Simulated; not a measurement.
ZnO built on the zincblende prototype, relaxed with r2SCAN, was run in a PAW code under altered settings. All numbers are computed, without spin polarisation but where a row says otherwise.

```
CELL_PARAMETERS angstrom
0.00000 2.27639 2.27639
2.27639 0.00000 2.27639
2.27639 2.27639 0.00000
ATOMIC_POSITIONS crystal
Zn 0.00000 0.00000 0.00000
O 0.25000 0.25000 0.25000
```

The base run's other keys:
```yaml
kpoints:
  mp_grid: { grid: [4, 4, 4] }
hamiltonian:
  xc: hse06
scf:
  occupations: { method: fixed }
  n_extra_bands: 4
```

It takes 14 iterations with 459 plane waves at 420 eV and 8 k points, and leaves a mean stress of +1.76 GPa. The gap over this mesh is 2.426 eV. It ran on 4 threads of Arm Neoverse V1, on a shared host.

Outcomes, with energy and stress as changes against the base:
```csv
setting,outcome,ΔF (meV/atom),Δ mean stress (GPa),gap on the mesh (eV),iterations,wall time
"PBE hybrid, exx coeff 0.2, omega 0.2078 1/Å",converged,–,+0.8,2.068,14,2.9 s
"PBE hybrid, exx coeff 0.4, unscreened",converged,–,-2.7,4.679,18,3.1 s
scf.exx.max_outer_iter: 2,converged,0.0,0.0,2.425,17,2.9 s
"PBE hybrid, exx coeff 0.5, omega 0.5 1/Å",converged,–,-2.2,2.943,18,3.3 s
scf.mixing.beta: -0.3,refused,–,–,–,–,0.01 s
scf.max_iter: 1,not converged,–,–,–,1,0.93 s
```
A dash marks a value that wasn't obtained or can't be compared. Stress is positive in compression. The base took 2.9 s.

- PBE hybrid, exx coeff 0.2, omega 0.2078 1/Å. That is 20 % exact exchange, screened with ω = 0.2078 1/Å, against HSE06's 25 % screened at 0.208 1/Å. The mean stress moves by +0.8 GPa and the gap on the mesh by -0.358 eV (to 2.068). Totals of different functionals aren't comparable.
- PBE hybrid, exx coeff 0.4, unscreened. That is 40 % exact exchange, at all ranges, against HSE06's 25 % screened at 0.208 1/Å. The mean stress moves by -2.7 GPa and the gap on the mesh by +2.254 eV (to 4.679). Totals of different functionals aren't comparable.
- PBE hybrid, exx coeff 0.5, omega 0.5 1/Å. That is 50 % exact exchange, screened with ω = 0.5 1/Å, against HSE06's 25 % screened at 0.208 1/Å. The mean stress moves by -2.2 GPa and the gap on the mesh by +0.518 eV (to 2.943). Totals of different functionals aren't comparable.
- scf.mixing.beta: -0.3. It is rejected at once. Error: invalid value for `scf.mixing.beta`: must be finite and in (0, 1]; got -0.3
- scf.max_iter: 1. The calculation stopped without meeting its thresholds. It stopped after 1 iteration; the base needs 14. Nothing that it printed is a property of the solid. Error: did not converge after 1 iteration: dr2 = 1.11e-3 (threshold 1.00e-7), under the density mixer `msr1`, which `scf.mixing.algorithm: auto` chose by the deck's other keys (type `scf.mixing.algorithm: msr1` to keep it); this SCF is the semilocal warm-up of a hybrid solve, ahead of its exchange loop […]

Within 1 meV an atom, 0.1 GPa and 0.005 eV of the base stay: scf.exx.max_outer_iter: 2.

The stress of a hybrid is loosely converged in these runs.

The meshes of the hybrids are coarse, so their gaps aren't converged to the digits shown.
